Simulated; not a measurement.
## Al2Pt polymorphs, one row open

These are results of DFT PBE, scalar-relativistic, plane waves, PAW, not measurements. All cells share a 420 eV cutoff and Γ-centred k meshes spaced at most about 0.3 Å⁻¹ (about 0.25 or finer for metals, 2π included). No spin polarisation.

Temperature and zero-point effects are left out. Rows are sorted by volume; energies count from the lowest form computed. Coordination counts all near atoms (those within 1.25 times the shortest distance at each site; a plus sign parts nearer from farther groups). The table shows 5 of 9 forms computed.

| row | form | source | atoms | coordination | V (Å³/atom) | gap on mesh (eV) | ΔE (meV/atom) |
| --- | --- | --- | --- | --- | --- | --- | --- |
| 1 | P6/mmm | invented | 3 | Al 11, Pt 14 | 15.7 | 0 | ? |
| 2 | P-3m1 | invented | 3 | Al 11, Pt 8 | 15.7 | 0 | 437 |
| 3 | I4/mcm | invented | 6 | Al 5+10, Pt 10 | 16.4 | 0 | 201 |
| 4 | P4/mbm | invented | 6 | Al 7+4, Pt 10 | 16.8 | 0 | 257 |
| 5 | fluorite type, Fm-3m | COD | 3 | Al 4+6, Pt 8 | 17.5 | 0 | 0 |

The cell of row 1:

Space group P6/mmm (No. 191). a = 4.448 Å, b = 4.448 Å, c = 2.745 Å, α = 90.00°, β = 90.00°, γ = 120.00°
| atom | site | symmetry | x | y | z |
| --- | --- | --- | --- | --- | --- |
| Al | 2d | -6m2 | 0.3333 | 0.6667 | 0.5000 |
| Pt | 1a | 6/mmm | 0.0000 | 0.0000 | 0.0000 |

**Question.** How far above the lowest form does the open row lie?

**Answer.** 0.66 eV/atom, which puts it above row 2, the highest in the table. Counting all near atoms, row 1 has Al 11, Pt 14 and the lowest form (row 5) has Al 4+6, Pt 8.

The lowest form is a structure that the Crystallography Open Database (COD) lists.

These runs have no spin–orbit coupling, which can matter for Pt. Cells relaxed within their symmetry can be saddle points. Some candidate types were left out of the draw beforehand, so a known form may be missing.
